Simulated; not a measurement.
An input:

```yaml
crystal:
  lattice:
    - [-2.906584506, 2.9072470474, 1.1977347967]
    - [2.9072470474, -2.906584506, 1.1977347967]
    - [1.5146380653, 1.5146380653, -1.1965213509]
  atoms:
    - { symbol: Ni, position: [3.82578e-05, 0.9999617422, 0.0] }
    - { symbol: Ni, position: [0.7499617422, 0.2500382578, 0.5] }
hamiltonian:
  xc: r2scan
  pseudopotentials:
    kind: paw_fr
    paw:
      Ni: "pseudopotentials/Ni.paw"
basis:
  ecutwfc: 500
  fft_grid_basis: typed
kpoints:
  mp_grid: { grid: [15, 15, 15], shift: [0, 0, 0] }
magnetization:
  noncollinear: true
  spin_orbit: true
scf:
  occupations: { method: fermi_dirac, width: 0.1 }
```

Output

```
Engine: dft, x86_64-unknown-linux-gnu
Pseudopotentials: kind: paw_fr
Pseudopotential: Ni, paw_fr, valence charge 18, recommended cutoff 500 eV (meta_gga) 
Functional definition: r2SCAN
  parameter k0 = 0.174
  parameter k1 = 0.065
  parameter a1 = 4.9479
  exchange = r2scan_x(k0 = k0, k1 = k1, a1 = a1)
  correlation = r2scan_c
non-collinear run that drives no moment, with spin-orbit: no starting moment large enough to seed its density (crystal.atoms[].spin), no starting occupations that ask for one, no magnetisation constraint and no magnetic field, so the semilocal B_xc is pinned to zero
Crystal: 2 atoms, lattice volume = 21.099 Å³
Basis set: ecut = 500 eV, 553 PW (Γ), exchange–correlation on 128×128×72 points (64 copies of the dense FFT grid, shifted against one another)
Bands: 44, of which v1, the nominal top of the filled ones, is band 36 counted from 1 (35 counted from 0)
Symmetry: 4 space group operations + 4 with time reversal
Magnetic group: BNS 15.86 (UNI 93), of the structure as read, at distance tolerance 2.8e-5 Å
k-points: 904 of 3375
Projection manifold: j_resolved (fully-relativistic pseudo-atomic orbitals)
Non-local potential: Ni, projectors of the file, l = 0: 3, l = 1: 4, l = 2: 6, l = 3: 2
PAW form: soft (Blöchl's): semilocal exchange-correlation on the pseudo side does not see the compensation charge
PAW frozen core: Ni, regenerated for the run's functional (the file was generated under x = pbe(κ = 0.804, μ = 0.2195149727645171), c = pbe(β = 0.06672455060314922))
PAW one-centre angular grid: Ni, 590 points (default); XC on 160 Gauss nodes
Initial density: superposition of atomic densities (chi_scale 0.1, normalization cell)
Initial wavefunctions: pseudopotential atomic-orbital guess
Functional: x = r2scan, c = r2scan; τ floored in thin density (d = 2e-4 eV/Å³)
iter 1 solved again at ethr=8.40e-4 eV; its pass at ethr=3.10e-3 eV (dr2=3.02e-1 eV) is discarded
SCF iter   1: F=—  HF=-11687.027088 eV  |F-HF|=—  |Δ(HF+E_count)|=         —  Δρ=5.36e-2  dr2=2.87e-1  dr2_τ=1.49e-2  dr2_m=0.00e0 (ungated)  ethr=8.40e-4  |M|=0.00e0 ∫|m|=0.00e0 μB  |m|>n=0.0e0 m-floor=0.0e0 τ_xc=0.0e0  β_m=0.30  ⟨swp⟩=1.3  Hψ=127333  notcnv=0
SCF iter   2: F=—  HF=-11687.193018 eV  |F-HF|=—  |Δ(HF+E_count)|=   1.66e-1  Δρ=3.24e-2  dr2=1.10e-1  dr2_τ=1.07e-3  dr2_m=0.00e0 (ungated)  ethr=7.97e-4  |M|=0.00e0 ∫|m|=0.00e0 μB  |m|>n=0.0e0 m-floor=0.0e0 τ_xc=0.0e0  β_m=0.57  ⟨swp⟩=3.7  Hψ=35441  notcnv=0  defer=2
SCF iter   3: F=—  HF=-11687.215658 eV  |F-HF|=—  |Δ(HF+E_count)|=   2.26e-2  Δρ=1.36e-2  dr2=2.28e-2  dr2_τ=5.72e-5  dr2_m=0.00e0 (ungated)  ethr=3.05e-4  |M|=0.00e0 ∫|m|=0.00e0 μB  |m|>n=0.0e0 m-floor=0.0e0 τ_xc=0.0e0  β_m=0.59  ⟨swp⟩=2.7  Hψ=34392  notcnv=0
SCF iter   4: F=—  HF=-11687.212395 eV  |F-HF|=—  |Δ(HF+E_count)|=   3.26e-3  Δρ=1.14e-2  dr2=1.39e-2  dr2_τ=9.59e-6  dr2_m=0.00e0 (ungated)  ethr=6.33e-5  |M|=0.00e0 ∫|m|=0.00e0 μB  |m|>n=0.0e0 m-floor=0.0e0 τ_xc=0.0e0  β_m=0.49  ⟨swp⟩=2.0  Hψ=32192  notcnv=0
SCF iter   5: F=—  HF=-11687.212477 eV  |F-HF|=—  |Δ(HF+E_count)|=   8.14e-5  Δρ=5.32e-3  dr2=2.99e-3  dr2_τ=5.89e-6  dr2_m=0.00e0 (ungated)  ethr=3.86e-5  |M|=0.00e0 ∫|m|=0.00e0 μB  |m|>n=0.0e0 m-floor=0.0e0 τ_xc=0.0e0  β_m=0.75  ⟨swp⟩=1.9  Hψ=22690  notcnv=0  defer=4
SCF iter   6: F=—  HF=-11687.212640 eV  |F-HF|=—  |Δ(HF+E_count)|=   1.64e-4  Δρ=1.43e-3  dr2=2.14e-4  dr2_τ=5.74e-7  dr2_m=0.00e0 (ungated)  ethr=8.31e-6  |M|=0.00e0 ∫|m|=0.00e0 μB  |m|>n=0.0e0 m-floor=0.0e0 τ_xc=0.0e0  β_m=0.70  ⟨swp⟩=2.3  Hψ=30300  notcnv=0  defer=4
SCF iter   7: F=—  HF=-11687.212644 eV  |F-HF|=—  |Δ(HF+E_count)|=   3.63e-6  Δρ=4.63e-4  dr2=2.67e-5  dr2_τ=4.89e-8  dr2_m=0.00e0 (ungated)  ethr=5.95e-7  |M|=0.00e0 ∫|m|=0.00e0 μB  |m|>n=0.0e0 m-floor=0.0e0 τ_xc=0.0e0  β_m=0.76  ⟨swp⟩=2.6  Hψ=33587  notcnv=0  defer=4
SCF iter   8: F=—  HF=-11687.212642 eV  |F-HF|=—  |Δ(HF+E_count)|=   2.24e-6  Δρ=9.81e-5  dr2=1.29e-6  dr2_τ=1.98e-9  dr2_m=0.00e0 (ungated)  ethr=7.43e-8  |M|=0.00e0 ∫|m|=0.00e0 μB  |m|>n=0.0e0 m-floor=0.0e0 τ_xc=0.0e0  β_m=0.65  ⟨swp⟩=2.2  Hψ=29226  notcnv=0  defer=4
SCF iter   9: F=—  HF=-11687.212641 eV  |F-HF|=—  |Δ(HF+E_count)|=   1.69e-7  Δρ=3.08e-5  dr2=1.31e-7  dr2_τ=1.77e-10  dr2_m=0.00e0 (ungated)  ethr=3.59e-9  |M|=0.00e0 ∫|m|=0.00e0 μB  |m|>n=0.0e0 m-floor=0.0e0 τ_xc=0.0e0  β_m=0.63  ⟨swp⟩=2.5  Hψ=32071  notcnv=0  defer=4
SCF iter  10: F=-11687.212641 eV  HF=-11687.212641 eV  |F-HF|=2.60e-10  |Δ(HF+E_count)|=   1.34e-8  Δρ=2.44e-6  dr2=8.91e-10  dr2_τ=5.37e-12  dr2_m=0.00e0 (ungated)  ethr=2.78e-10  |M|=0.00e0 ∫|m|=0.00e0 μB  |m|>n=0.0e0 m-floor=0.0e0 τ_xc=0.0e0  ⟨swp⟩=3.3  Hψ=56705  notcnv=0
SCF 1 converged in 10 iterations: F = -11687.212641 eV  dr2 = 8.91e-10
SCF converged after 10 iterations
Magnetization: |M| = 0.0000 μB,  M = (+0.0000, +0.0000, +0.0000) μB
Absolute magnetization: 0.0000 μB (∫|m|)
  site 0: m = (+0.0000, +0.0000, +0.0000) μB, |m| = 0.0000 μB  (R = 0.99 Å)
  site 1: m = (+0.0000, +0.0000, +0.0000) μB, |m| = 0.0000 μB  (R = 0.99 Å)
Free energy (F): -11687.212641 eV
Harris-Foulkes:  -11687.212641 eV  (|F-HF|=2.60e-10)
Internal energy: -11687.058947 eV  (E = F + TS)
E sigma→0 (E₀):  -11687.135794 eV
Entropy (-TS):   -0.153694 eV (-76.847 meV/atom)
Fermi energy:    18.491565 eV
--- Per-component energies (eV) ---
  E_band       = -594.502152
  E_kinetic    = 566.022406
  E_local      = -6805.696624  (includes V_loc(G=0)·N_el)
  E_nonlocal   = 1282.252699
  E_hartree    = 2851.742891
  E_xc         = -157.709843
  E_vxc        = -234.081021  (∫ρ·V_xc dr)
  E_paw        = -3286.530689  (= ΣΔE_a)
  E_vpaw       = -1123.816966  (= ΣTr[D̂ρ^β])
  E_aug_tail   = 0.000493  (compensation charges beyond the density's cutoff)
  E_vtau       = 17.328265  (kinetic-family band-sum trace: ∫τ·v_τ [+ j·A + Jᵃ·Aᵃ] dr)
  E_ewald      = -6136.539857
  E_core_change = -0.600424  (= ΣΔE_core)
  E_smearing   = -0.153694  (= −TS)
  E_closure    = 0.000000  (closes the sum)
  Σ components = -11687.212641   (vs F -11687.212641, Δ=0.00e0)
```

Command:

```sh
dft run input.yaml --threads 1 --pin off --max-ram 3584MiB --backend cpu --events-out ev --progress --plain --runs-dir out
```

On 1 thread of Intel(R) Xeon(R) Platinum 8259CL CPU @ 2.50GHz (Skylake/Cascade Lake) (shared host) this took about 390 s of wall time and 390 s of CPU time.
